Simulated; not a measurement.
Method: DFT PBE, scalar-relativistic, plane waves, PAW. Settings: cutoff 420 eV, Γ-centred meshes spaced at most about 0.3 Å⁻¹, and about 0.25 Å⁻¹ or finer for metals (2π included), Gaussian smearing. No spin polarisation.

Each guess is relaxed in cell and atoms at zero pressure, on a coarse mesh first where it starts far from rest and then on a converged one. The steps can't lower the symmetry of the start, but it can rise. Energies are static (0 K, no zero-point motion).

Two unrelaxed guesses for Lu3Zn2Ge:

A.

```
CELL_PARAMETERS angstrom
6.16714 0.00000 0.00000
-3.08357 5.34090 0.00000
0.00000 0.00000 4.22027
ATOMIC_POSITIONS crystal
Lu 0.84954 0.15046 0.50000
Lu 0.84954 0.69907 0.50000
Lu 0.30093 0.15046 0.50000
Zn 0.66667 0.33333 0.50000
Zn 0.00000 0.00000 0.00000
Ge 0.33333 0.66667 0.50000
```

B.

```
CELL_PARAMETERS angstrom
3.62167 0.00000 0.00000
0.00000 3.62167 0.00000
0.00000 0.00000 7.88226
ATOMIC_POSITIONS crystal
Lu 0.50000 0.00000 0.99831
Lu 0.00000 0.50000 0.99831
Lu 0.00000 0.00000 0.37926
Zn 0.50000 0.50000 0.26656
Zn 0.00000 0.00000 0.73394
Ge 0.50000 0.50000 0.62362
```

Problem. Where do they end, and which end is lower?

Solution. B ends lower, by 0.90 eV/atom. A: P-6m2 at 23.2 Å³/atom → P-6m2 at 34.0 Å³/atom; B: P4mm at 17.2 Å³/atom → P4mm at 23.3 Å³/atom. Counting Lu or Zn atoms around Ge (for each partner element, those within 1.25 times its shortest distance or 1.15 times the sum of covalent radii, where it is the nearest in units of that sum or under 1.3; a plus sign parts groups by distance over the sum of covalent radii; the shortest distance is added where it exceeds 1.18 times the sum of covalent radii), the end of A has Ge 6 from 4.0 Å and the end of B has Ge 5+8. End of A. Conventional cell: a = 8.008 Å, c = 3.676 Å. Lu is surrounded by 3 Zn at 2.63–2.72 Å, 2 Lu at 3.46 Å, 2 Lu at 3.68 Å and 2 Ge at 4.02 Å; Zn on its first site has 3 Lu at 2.63 Å; Ge has 2 Ge at 3.68 Å and 6 Lu at 4.02 Å; 1 more site not described. End of B. Conventional cell: a = 4.500 Å, c = 6.915 Å. Around Lu on a site of symmetry 2mm lie 2 Zn at 2.79 Å, 2 Zn at 3.06 Å, 2 Ge at 3.16 Å, 4 Lu at 3.18 Å and 2 Lu at 3.43 Å; around Zn on its first site lie 1 Ge at 2.62 Å and 8 Lu at 3.06–3.22 Å; Ge has 1 Zn at 2.62 Å, 4 Lu at 3.16 Å, 4 Zn at 3.23 Å and 4 Lu at 3.81 Å; 2 more sites not described.

Ends held by symmetry can be saddle points.
